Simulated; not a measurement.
Level of theory: DFT PBE, scalar-relativistic, plane waves, PAW. Settings: cutoff 420 eV, Γ-centred meshes spaced at most about 0.3 Å⁻¹, and about 0.25 Å⁻¹ or finer for metals (2π included), Gaussian smearing. No spin polarisation.

Each guess is relaxed in cell and atoms at zero pressure, on a coarse mesh first where it starts far from rest and then on a converged one. The steps can't lower the symmetry of the start, but it can rise. Energies are static (0 K, no zero-point motion).

Two unrelaxed guesses for Sn2F:

Guess 1.

```
CELL_PARAMETERS angstrom
4.04709 0.00000 0.00000
-2.02355 3.50488 0.00000
0.00000 0.00000 5.90093
ATOMIC_POSITIONS crystal
Sn 0.33333 0.66667 0.02452
Sn 0.66667 0.33333 0.02452
F 0.00000 0.00000 0.45525
```

Guess 2.

```
CELL_PARAMETERS angstrom
0.00000 3.31011 3.31011
3.31011 0.00000 3.31011
3.31011 3.31011 0.00000
ATOMIC_POSITIONS crystal
Sn 0.25000 0.25000 0.25000
Sn 0.75000 0.75000 0.75000
F 0.50000 0.50000 0.50000
```

Question: Which guess leads to the lower structure, and by how much?

Answer: Guess 1 ends lower, by 155 meV/atom. Guess 1: P6mm at 27.9 Å³/atom → P6/mmm at 22.7 Å³/atom; Guess 2: Fm-3m at 24.2 Å³/atom → Fm-3m (anti-fluorite type) at 23.0 Å³/atom. Counting F atoms around Sn (those within 1.25 times the shortest such distance or 1.15 times the sum of covalent radii, 1.27 where that leaves under three; the shortest distance is added where it exceeds 1.18 times the sum of covalent radii), the end of guess 1 has Sn 3 from 2.9 Å and the end of guess 2 has Sn 4 from 2.8 Å. End of guess 1. Conventional cell: a = 5.011 Å, c = 3.139 Å. Around Sn lie 3 F at 2.89 Å, 3 Sn at 2.89 Å and 2 Sn at 3.14 Å; F is surrounded by 6 Sn at 2.89 Å and 2 F at 3.14 Å (long against covalent radii, as for large ions). End of guess 2. Conventional cell: a = 6.509 Å. Sn has 4 F at 2.82 Å and 6 Sn at 3.25 Å; F is surrounded by 8 Sn at 2.82 Å (long against covalent radii, as for large ions).

Ends held by symmetry can be saddle points. Neither end is the lowest form computed: that has space group Immm (No. 71) and lies 246 meV/atom below the better end. In P6/mmm, Fm-3m an odd number of electrons in the primitive cell allows no gap without spin; a larger cell or a magnetic state could open one. Some structure types and database cells were kept out of the candidates from the start, so a known form may be missing.
